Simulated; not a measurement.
Te started in the widest void in zincblende CdTe, 65 atoms, charge −2

All numbers come from an electronic-structure code (PAW, plane waves, no spin–orbit coupling) at the single k point (¼, ¼, ¼) without its symmetry partners. The atoms were relaxed with PBEsol in a fixed cell; other functionals are single points on those atoms unless said otherwise. The valence top and gap of the host come from its small cell on a dense mesh, with the band extrema sought between the mesh points, lined up by the mean potential, PBEsol gap 0.65 eV, HSE06 gap 1.62 eV. The charge correction uses an assumed dielectric constant of 10.2.

Cell: a = 12.979 Å, b = 12.979 Å, c = 12.979 Å, α = 90.00°, β = 90.00°, γ = 90.00°.

Nearest atoms after relaxation, from the placed atom (for vacancies from the middle of the vacant sites): Cd at 2.76 Å, Cd at 2.76 Å, Cd at 2.76 Å, Cd at 2.78 Å, Te at 3.52 Å, Te at 3.53 Å, Te at 3.53 Å, Te at 3.59 Å.

Chemical potentials μ are those of reference phases of the elements at zero temperature by the same functional (the usual solids, diamond for C, grey Sn, and the molecules H2, N2, O2, F2, Cl2, Br2 and S8).

```
functional  E(defect) − E(host) − Σ nμ + q·E_VBM (eV)  monopole (eV)  alignment (eV)  formation energy at E_F = VBM (eV)  moment (μB)            wall time, shared host
    PBEsol                                       5.07           0.62           -0.34                                5.35  0 (no spin)  7 s on NVIDIA GB200 (relaxation)
```

Q: Estimate the formation energy and moment that HSE06 gives on these atoms.

A: 6.80 eV at E_F = VBM (6.49 eV before the monopole term 0.62 eV and the alignment -0.31 eV), moment 0 (no spin).

Q: How does the monopole term follow by hand for this cubic cell?

A: q²·α·e²/(4πε₀)/(2εL) with the Madelung constant α = 2.837 and e²/4πε₀ = 14.40 eV·Å: 4 × 2.837 × 14.40 / (2 × 10.2 × 12.979) = 0.62 eV.

HSE06 one-electron levels near the gap (the ten most localised at most), from the host's valence top, not corrected for the charge's images:

```
level (eV)  spin  filling  atoms sharing it  element of the atom with most weight
     -0.10  both     2.00              43.2                                spread
     -0.10  both     2.00              43.5                                spread
      0.82  both     2.00               8.4                                    Te
      1.02  both     2.00               8.6                                    Te
      1.02  both     2.00               8.7                                    Te
```

The charge may sit partly in a band of the host, at the cell's one k point and not at the band edge; then the formation energy is too high and the charge correction doesn't apply as it stands.

All elements are taken at their own reference at once; growth conditions shift these energies, within the limits that competing phases set.

One k point and a cell of this size can leave errors of several tenths of an eV in such numbers.
